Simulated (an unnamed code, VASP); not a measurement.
## One calculation of MgTe, two programs

```
Mg Te
1.0
     4.81746    0.00000    0.00000
    -2.40873    4.21546    0.00000
     0.00000    0.00000    6.20265
Mg Te
2 2
Direct
  0.33336 0.66672 0.25000
  0.66664 0.33328 0.75000
  0.66513 0.33027 0.25000
  0.33487 0.66973 0.75000
```

Change from the starting cell: uniaxial_x strain -1.0%.

Alike in both runs: task single point; functional r2SCAN; k mesh 6 × 6 × 4; no spin polarisation.

```csv
,VASP,unnamed code
version,VASP 6.6.1,unnamed code
potentials or method,"VASP PAW PBE potentials, release 64 (Mg, Te)","plane waves, PAW"
plane-wave cutoff (eV),520,500
occupations,"gaussian, width 0.01 eV",fixed
valence electrons in the cell,16,52
```

The unnamed code gave:

* gap on the k mesh at the Fermi level (eV): 1.20
* pressure (GPa): 0.4
* largest component of the traceless stress (GPa): 0.17
* rms of the force components (eV/Å): 0.003

Estimate VASP's values.

gap on the k mesh at the Fermi level (eV): 1.16; pressure (GPa): 0.3; largest component of the traceless stress (GPa): 0.13; rms of the force components (eV/Å): 0.003.

Atom by atom the forces differ by 0.001 eV/Å (rms over components). The two sets of potentials don't hold the same shells in valence.

Caveats: the PAW data sets were made with another functional, which shifts forces and pressure a little (VASP); spin-orbit coupling is left out, which moves the levels of the heavy elements. A k mesh can miss the band edges.

Time and hardware:

|  | VASP | unnamed code |
| --- | --- | --- |
| wall time | not given | 32 s |
| run on | 1 core | 4 threads |
| processor | Intel Xeon Platinum 8488C (Sapphire Rapids) | Intel Xeon at 2.5 GHz (Skylake/Cascade Lake) |
| launch command | `mpirun -np 1 vasp_std > vasp.out` | `dft run input.yaml --threads 4 --pin off --max-ram 3686MiB --backend cpu --events-out ev --progress --plain --runs-dir out` |

Each time is that of a single run on a shared host, so it is rough. A run may also have computed things that aren't shown. The unnamed code was a development build.
